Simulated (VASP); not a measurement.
Crystal: SnF3.

```
CELL_PARAMETERS angstrom
4.02338 0.00000 0.00000
-2.01169 3.48435 0.00000
0.00000 0.00000 5.17572
ATOMIC_POSITIONS crystal
Sn 0.00000 0.00000 0.57807
F 0.50000 0.00000 0.80441
F 0.00000 0.50000 0.80441
F 0.50000 0.50000 0.80441
```

The cell was built by a generator and needn't be a form met in nature.

| Item | Value |
| --- | --- |
| Program | VASP 6.6.1 |
| Task | relaxation of cell and atoms |
| Functional | PBE |
| Potentials or basis | VASP PAW PBE potentials, release 64 (Sn_d, F) |
| Cutoff | 520 eV |
| k mesh | 6 × 6 × 4 |
| Occupations | gaussian, width 0.15 eV |
| Spin | no spin polarisation |

At the start: pressure 16.0 GPa; volume 18.14 Å³/atom.

Task: How do energy, volume and symmetry change on relaxing?

Result: Over 14 steps the energy falls by 524.5 meV/atom and the volume is 15.16 Å³/atom (-16.4 %); space group P6mm (No. 183, to 0.05 Å).

Step by step:
```csv
step,energy change (eV),largest force (eV/Å),pressure (GPa),volume (Å³)
1,0.0000,1.1935,16.01,72.56
2,-1.2022,1.8853,-5.64,92.57
3,-1.2581,1.8783,-2.42,88.16
4,-1.2591,1.8284,-3.06,88.65
5,-1.5162,0.9076,-1.50,85.99
6,-1.6948,0.6495,-1.09,82.36
7,-1.9738,0.6133,-2.64,74.69
8,-1.7258,0.2706,-8.07,57.69
9,-1.9688,0.5011,-4.30,70.13
10,-1.9848,0.1415,-6.34,64.86
11,-1.6751,0.0398,18.07,52.55
12,-2.0951,0.0918,-0.03,60.39
13,-2.0953,0.0406,0.39,60.23
14,-2.0981,0.0143,0.23,60.65
```

Final structure:
```
CELL_PARAMETERS angstrom
4.56449 0.00000 0.00000
-2.28225 3.95297 0.00000
0.00000 0.00000 3.36162
ATOMIC_POSITIONS crystal
Sn 0.00000 0.00000 0.73808
F 0.50000 0.00000 0.75108
F 0.00000 0.50000 0.75108
F 0.50000 0.50000 0.75108
```

Caveat: the volume moved by over 15 % at a fixed basis, so the end points are rough; an odd number of electrons without spin polarisation forces a metal; a magnetic or distorted state may lie lower.

Timing: the PBE cell relaxation behind this (4 atoms in its input) took 68 s of wall time on 2 MPI ranks of Intel Xeon Platinum 8488C (Sapphire Rapids). The command was `mpirun -np 2 vasp_std > vasp.out`. The host was shared with other jobs, which can slow a run.
